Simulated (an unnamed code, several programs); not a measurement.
CsSnF3 built on the cubic perovskite prototype, relaxed with r2SCAN in the unnamed code (plane waves, PAW): space group Pm-3m (No. 221), cubic; a = 4.734 Å in the conventional setting, 21.22 Å³ an atom. Around Cs lie 12 F at 3.35 Å; around Sn lie 6 F at 2.37 Å; around F lie 2 Sn at 2.37 Å and 4 Cs at 3.35 Å. The cell was then scaled with its shape and fractional coordinates held. Computed, not measured; no magnetism was allowed, and whether the structure is a known phase isn't checked.

| V (Å³/atom) | E (meV/atom) |
| --- | --- |
| 19.951 | 13.33 |
| 20.588 | 3.26 |
| 21.225 | 0.00 |
| 22.498 | 9.89 |

(1) Pass a cubic E = c₀ + c₁u + c₂u² + c₃u³, with u = V − 21.066 Å³, through these points.

(2) Where is the minimum, and what bulk modulus follows?

(3) Predict the energy and the pressure at the withheld volume, 21.862 Å³.

## Answers

(1) c₀ = 0.23, c₁ = -2.621, c₂ = 7.466, c₃ = -0.6456 (meV and Å³).

(2) dE/du = 0 at u = +0.180, so V₀ = 21.25 Å³. B = V₀ d²E/dV² = 21.25 × (2c₂ + 6c₃u) = 21.25 × 14.235 = 302 meV/Å³, and 1 meV/Å³ is 0.16022 GPa: 48 GPa. A third-order Birch-Murnaghan fit to all five points gives 21.25 Å³ and 48 GPa.

(3) With u = +0.796: E ≈ 2.55 meV and P = −dE/dV ≈ -1.29 GPa. The run gives 2.52 meV and, from its stress, -1.28 GPa.

Cost: 5 of the runs behind this (r2SCAN single point; inputs of 5 atoms) took 3.2 to 3.5 s of wall time each (median 3.3 s), on 2 threads of Arm Neoverse V1. Launch command: `dft run input.yaml --threads 2 --pin off --max-ram 3686MiB --backend cpu --events-out ev --progress --plain --runs-dir out`. The hosts were shared, and the unnamed code was a development build.
